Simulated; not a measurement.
## How far is this MgZn2O3 from the hull?

Theory: DFT PBE, scalar-relativistic, plane waves, PAW. All cells share a 420 eV cutoff and Γ-centred k meshes spaced at most about 0.3 Å⁻¹ (2π included). No spin polarisation.

Formation energies are uncorrected and refer to the elements' standard structures at the same level (O₂ as a molecule).

All energies are static (0 K, no zero-point motion).

The competitors are the elements and 18 reference phases of this chemical system (from databases or known types, among them Mg15Zn, Mg2Zn, Mg2Zn11, Mg2ZnO3, Mg3Zn, Mg3ZnO4, Mg5Zn, MgO), relaxed at the same level; some compounds that the Crystallography Open Database lists (Mg21Zn25, Mg4Zn7) aren't among them, so the margin is a lower bound.

The candidate was reached from: Mg and Zn ordered on rock salt sites.

```cif
data_structure
_symmetry_space_group_name_H-M 'P 1'
_symmetry_Int_Tables_number 1
_cell_length_a 6.8004
_cell_length_b 6.8004
_cell_length_c 6.8004
_cell_angle_alpha 154.097
_cell_angle_beta 154.097
_cell_angle_gamma 36.959
_cell_volume 59.93
loop_
_atom_site_label
_atom_site_type_symbol
_atom_site_fract_x
_atom_site_fract_y
_atom_site_fract_z
_atom_site_occupancy
Mg1 Mg 0.00000 0.00000 0.00000 1
Zn1 Zn 0.66735 0.66735 0.00000 1
Zn2 Zn 0.33265 0.33265 0.00000 1
O1 O 0.83461 0.83461 0.00000 1
O2 O 0.50000 0.50000 0.00000 1
O3 O 0.16539 0.16539 0.00000 1
```

Q: Into what would it decompose?

A: Its formation energy is -1.746 eV/atom. The lowest competing mixture at this composition is this:

```
phase       space group             source  share of atoms  ΔE_f (eV/atom)
  MgO   Fm-3m (No. 225)  Materials Project          0.3333          -2.685
  ZnO  P6_3mc (No. 186)  Materials Project          0.6667          -1.424
```

The mixture lies at -1.844 eV/atom, and the candidate lies at least 98 meV/atom above it. The candidate matches no cell in the subsets of the Crystallography Open Database and the Materials Project at hand. Whether it is a true minimum wasn't tested by phonons.
